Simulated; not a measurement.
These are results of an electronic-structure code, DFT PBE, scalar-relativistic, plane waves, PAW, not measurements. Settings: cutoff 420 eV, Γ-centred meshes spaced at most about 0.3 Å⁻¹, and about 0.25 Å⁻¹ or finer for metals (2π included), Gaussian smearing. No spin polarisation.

These are static total energies at zero pressure.

Two relaxed structures of Si2Sb2Se:

A.

```
CELL_PARAMETERS angstrom
3.76926 0.00000 0.00000
-1.88463 3.26427 0.00000
0.00000 0.00000 9.23447
ATOMIC_POSITIONS crystal
Si 0.66667 0.33333 0.56559
Si 0.33333 0.66667 0.43441
Sb 0.66667 0.33333 0.22023
Sb 0.33333 0.66667 0.77977
Se 0.00000 0.00000 0.00000
```

B.

```
CELL_PARAMETERS angstrom
4.97781 0.00000 0.00000
-2.48890 4.31091 0.00000
0.00000 0.00000 5.60847
ATOMIC_POSITIONS crystal
Si 0.33333 0.66667 0.00000
Si 0.66667 0.33333 0.00000
Sb 0.33333 0.66667 0.50000
Sb 0.66667 0.33333 0.50000
Se 0.00000 0.00000 0.00000
```

Question: Which is lower in energy, and by how much?

Answer: A is lower, by 109 meV/atom. A has space group P-3m1 (No. 164), 22.7 Å³/atom and no gap on its mesh; B has space group P6/mmm (No. 191), 24.1 Å³/atom and no gap. Counting Sb or Si atoms around Se (for each partner element, those within 1.25 times its shortest distance or 1.15 times the sum of covalent radii, where it is the nearest in units of that sum or under 1.3; the shortest distance is added where it exceeds 1.18 times the sum of covalent radii), A has Se 6 and B has Se 6 from 2.9 Å. A holds Si–Si nets (shortest 2.49 Å); B holds Sb–Sb nets (shortest 2.87 Å). The denser one is the lower, and pressure would at first widen the difference. Even the lower one lies +0.22 eV/atom against the reference forms of the elements (uncorrected), so neither is stable at this level. Both come from invented guesses.

These runs have no spin–orbit coupling, which can matter for Sb. Cells relaxed within their symmetry can be saddle points.
